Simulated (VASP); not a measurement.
The system is ZnP.

```
CELL_PARAMETERS angstrom
3.41939 0.00000 0.00000
0.00000 3.41939 0.00000
0.00000 0.00000 3.41939
ATOMIC_POSITIONS crystal
Zn 0.00000 0.00000 0.00000
P 0.50000 0.50000 0.50000
```

The cell was built by a generator and needn't be a form met in nature.

Base run:

```yaml
Program: VASP 6.6.1
Functional: SCAN
Potentials_or_basis: VASP PAW PBE potentials, release 64 (Zn, P)
Cutoff: 520 eV
k_mesh: 8 × 8 × 8
Occupations: fermi-dirac, width 0.05 eV
Spin: no spin polarisation
```

Its results: pressure -13.9 GPa.

**Question.** After a change of settings the same cell gave: pressure -13.4 GPa. Which change was it?
A. functional from SCAN to r2SCAN
B. functional from SCAN to BLYP
C. functional from SCAN to AM05
D. functional from SCAN to PBEsol

**Answer.** A.

Caveats: the PAW data sets were made with another functional, which shifts forces and pressure a little.

Not every run made on this cell is shown here.

Cost: 12 timed runs behind this (inputs of 2 atoms) took 24 s to 2.3 min of wall time each (median 26 s), on one MPI rank of Intel Xeon Platinum 8488C (Sapphire Rapids). The hosts were shared, so the times are rough.
